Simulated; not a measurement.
# Al started in the widest void in zincblende AlP, 65 atoms, charge +1

All numbers come from an electronic-structure code (PAW, plane waves, no spin–orbit coupling) at the single k point (¼, ¼, ¼) without its symmetry partners. The atoms were relaxed with PBEsol in a fixed cell; other functionals are single points on those atoms unless said otherwise. The valence top and gap of the host come from its small cell on a dense mesh, with the band extrema sought between the mesh points, lined up by the mean potential, PBEsol gap 1.45 eV, HSE06 gap 2.28 eV. The charge correction uses an assumed dielectric constant of 9.8.

Relaxed structure:

```
Al P
1.0
    10.94000    0.00000    0.00000
     0.00000   10.94000    0.00000
     0.00000    0.00000   10.94000
Al P
33 32
Direct
  0.00000 0.00020 0.00029
  0.99725 0.99756 0.49936
  0.99731 0.49934 0.99761
  0.99937 0.50021 0.50043
  0.49907 0.99757 0.99757
  0.50008 0.99954 0.50040
  0.50016 0.50024 0.99963
  0.51032 0.51045 0.51062
  0.24971 0.25000 0.00038
  0.23718 0.23735 0.51229
  0.25122 0.75343 0.99711
  0.24930 0.74992 0.50015
  0.75327 0.25144 0.99703
  0.74979 0.24957 0.50014
  0.74943 0.74964 0.00000
  0.75211 0.75233 0.49857
  0.24974 0.00017 0.24998
  0.25117 0.99706 0.75357
  0.23721 0.51206 0.23766
  0.24932 0.49998 0.75011
  0.75327 0.99703 0.25148
  0.74939 0.99993 0.74972
  0.74979 0.49998 0.24962
  0.75209 0.49866 0.75239
  0.00000 0.24996 0.25002
  0.99671 0.25143 0.75360
  0.99676 0.75348 0.25151
  0.99972 0.74969 0.74972
  0.51193 0.23735 0.23737
  0.49989 0.24951 0.75007
  0.49994 0.74993 0.24961
  0.49828 0.75236 0.75244
  0.37345 0.37333 0.37368
  0.12530 0.12549 0.12563
  0.11676 0.11713 0.63479
  0.11692 0.63465 0.11725
  0.12492 0.62482 0.62501
  0.63452 0.11709 0.11711
  0.62462 0.12518 0.62486
  0.62472 0.62482 0.12521
  0.63189 0.63227 0.63220
  0.37541 0.37561 0.12866
  0.37368 0.37389 0.62262
  0.37554 0.87567 0.12578
  0.37482 0.87494 0.62464
  0.87555 0.37572 0.12571
  0.87464 0.37516 0.62469
  0.87483 0.87503 0.12403
  0.87464 0.87491 0.62585
  0.37533 0.12863 0.37561
  0.37541 0.12576 0.87581
  0.37383 0.62250 0.37408
  0.37490 0.62452 0.87504
  0.87547 0.12570 0.37576
  0.87481 0.12397 0.87512
  0.87477 0.62449 0.37520
  0.87470 0.62586 0.87495
  0.12831 0.37542 0.37578
  0.12542 0.37569 0.87586
  0.12549 0.87572 0.37580
  0.12379 0.87503 0.87513
  0.62227 0.37383 0.37393
  0.62439 0.37515 0.87491
  0.62431 0.87498 0.37517
  0.62555 0.87490 0.87498
```

Chemical potentials μ are those of reference phases of the elements at zero temperature by the same functional (the usual solids, diamond for C, grey Sn, and the molecules H2, N2, O2, F2, Cl2, Br2 and S8).

| functional | E(defect) − E(host) − Σ nμ + q·E_VBM (eV) | monopole (eV) | alignment (eV) | formation energy at E_F = VBM (eV) | moment (μB) | wall time, shared host |
| --- | --- | --- | --- | --- | --- | --- |
| PBEsol | 1.39 | 0.19 | 0.07 | 1.65 | 0 (no spin) | 39 s on 7 threads of Neoverse-V2 (relaxation) |

(1) Estimate the formation energy and moment that HSE06 gives on these atoms.

(2) How does the monopole term follow by hand for this cubic cell?

HSE06 one-electron levels near the gap (the ten most localised at most), from the host's valence top, not corrected for the charge's images:

```tsv
level (eV)	spin	filling	atoms sharing it	element of the atom with most weight
-0.14	both	2.00	50.0	spread
-0.14	both	2.00	50.0	spread
1.48	both	2.00	15.4	Al
```

All elements are taken at their own reference at once; growth conditions shift these energies, within the limits that competing phases set.

One k point and a cell of this size can leave errors of several tenths of an eV in such numbers.

## Answers

(1) 1.83 eV at E_F = VBM (1.57 eV before the monopole term 0.19 eV and the alignment 0.07 eV), moment 0 (no spin).

(2) q²·α·e²/(4πε₀)/(2εL) with the Madelung constant α = 2.837 and e²/4πε₀ = 14.40 eV·Å: 1 × 2.837 × 14.40 / (2 × 9.8 × 10.940) = 0.19 eV.
